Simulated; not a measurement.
These are results of DFT PBE, scalar-relativistic, plane waves, PAW, and for the lanthanide a 4f-in-core norm-conserving potential, in the program, not measurements. Settings: cutoff 690 eV, Γ-centred meshes spaced at most about 0.3 Å⁻¹, and about 0.25 Å⁻¹ or finer for metals (2π included), Gaussian smearing. Spin is collinear in cells that carry moments; the others ran without spin or lost their moments.

Temperature and zero-point effects are left out.

Two forms of TmTaSe4 were relaxed alike.

A. (no moments)

```cif
data_structure
_symmetry_space_group_name_H-M 'F-43m'
_symmetry_Int_Tables_number 216
_cell_length_a 9.8639
_cell_length_b 9.8639
_cell_length_c 9.8639
_cell_angle_alpha 90.000
_cell_angle_beta 90.000
_cell_angle_gamma 90.000
_cell_volume 959.73
loop_
_atom_site_label
_atom_site_type_symbol
_atom_site_symmetry_multiplicity
_atom_site_Wyckoff_symbol
_atom_site_fract_x
_atom_site_fract_y
_atom_site_fract_z
_atom_site_occupancy
Tm1 Tm 4 b 0.50000 0.00000 0.00000 1
Ta1 Ta 4 d 0.25000 0.25000 0.75000 1
Se1 Se 16 e 0.11166 0.11166 0.88834 1
```

B. (parallel moments up to 0.5 μB)

```cif
data_structure
_symmetry_space_group_name_H-M 'P4/mmm'
_symmetry_Int_Tables_number 123
_cell_length_a 4.6207
_cell_length_b 4.6207
_cell_length_c 6.6653
_cell_angle_alpha 90.000
_cell_angle_beta 90.000
_cell_angle_gamma 90.000
_cell_volume 142.31
loop_
_atom_site_label
_atom_site_type_symbol
_atom_site_symmetry_multiplicity
_atom_site_Wyckoff_symbol
_atom_site_fract_x
_atom_site_fract_y
_atom_site_fract_z
_atom_site_occupancy
Tm1 Tm 1 a 0.00000 0.00000 0.00000 1
Ta1 Ta 1 d 0.50000 0.50000 0.50000 1
Se1 Se 4 i 0.50000 0.00000 0.73274 1
```

Problem. Which form is favoured at zero pressure, and by what margin per atom?

Solution. B is lower, by 0.88 eV/atom. A has space group F-43m (No. 216), 40.0 Å³/atom and no gap on its mesh; B has Tm and Ta ordered on fluorite sites, space group P4/mmm (No. 123), 23.7 Å³/atom and no gap. Counting Se atoms around Ta and Tm (those within 1.25 times the shortest such distance or 1.15 times the sum of covalent radii, 1.27 where that leaves under three; the shortest distance is added where it exceeds 1.18 times the sum of covalent radii), A has Tm 12 from 4.1 Å, Ta 4 and B has Tm 8, Ta 8. Their magnetic states differ too, which can make part of the margin. The denser one is the lower, and pressure would at first widen the difference. In A, Tm is surrounded by 12 Se at 4.14 Å and 4 Ta at 4.27 Å; Ta has 4 Se at 2.36 Å and 4 Tm at 4.27 Å; Se has 1 Ta at 2.36 Å, 3 Se at 3.12 Å, 3 Se at 3.86 Å and 3 Tm at 4.14 Å. In B, Tm is surrounded by 8 Se at 2.92 Å; around Ta lie 8 Se at 2.78 Å; Se is surrounded by 2 Ta at 2.78 Å, 2 Tm at 2.92 Å, 5 Se at 3.10–3.27 Å and 1 Se at 3.56 Å. Both come from invented guesses.

These runs have no spin–orbit coupling, which can matter for Ta. The zero gap of F-43m, P4/mmm may come from the functional, which often closes small gaps. Another magnetic order may lie lower. Cells relaxed within their symmetry can be saddle points.

The lanthanide is trivalent by construction, without f bands, f moments or other valences.
